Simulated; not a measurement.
Theory: DFT PBE, scalar-relativistic, plane waves, PAW. All cells share a 420 eV cutoff and Γ-centred k meshes spaced at most about 0.3 Å⁻¹ (about 0.25 or finer for metals, 2π included). No spin polarisation.

All energies are static (0 K, no zero-point motion).

Compare these two cells of Si3P2, each relaxed at this level.

A. Space group P6/mmm (No. 191), hexagonal, a = 8.199 Å, c = 2.372 Å. Around Si lie 2 P at 2.37 Å and 2 Si at 2.37 Å; P is surrounded by 3 Si at 2.37 Å and 2 P at 2.37 Å.

B. Space group I4/mmm (No. 139), tetragonal, a = 4.571 Å, c = 7.682 Å. Si on a site of symmetry 4/mmm is surrounded by 2 Si at 2.67 Å and 8 P at 2.99 Å; Si on a site of symmetry 4mm has 1 Si at 2.35 Å, 4 P at 2.40 Å and 1 Si at 2.67 Å; P is surrounded by 4 Si at 2.40 Å and 4 Si at 2.99 Å.

Question: Which is lower in energy, and by how much?

Answer: B is lower, by 153 meV/atom. A has space group P6/mmm (No. 191), 27.6 Å³/atom and no gap on its mesh; B has space group I4/mmm (No. 139), 16.0 Å³/atom and no gap. Counting P atoms around Si (those within 1.25 times the shortest such distance or 1.15 times the sum of covalent radii; the shortest distance is added where it is long for a bond; a slash parts the counts of unlike sites), A has Si 2 and B has Si 4/8 from 3.0 Å. A holds Si–Si chains (shortest 2.37 Å) and P–P chains (shortest 2.37 Å); B holds Si–Si pairs (shortest 2.35 Å). The denser one is the lower, and pressure would at first widen the difference. Even the lower one lies +0.32 eV/atom against the reference forms of the elements (uncorrected), so neither is stable at this level. Both come from invented guesses. The lowest form computed isn't among them: it has space group P-4m2 (No. 115), 15.9 Å³/atom and lies 18 meV/atom below the best shown.

Cells relaxed within their symmetry can be saddle points. Some candidate types were left out of the draw beforehand, so a known form may be missing.
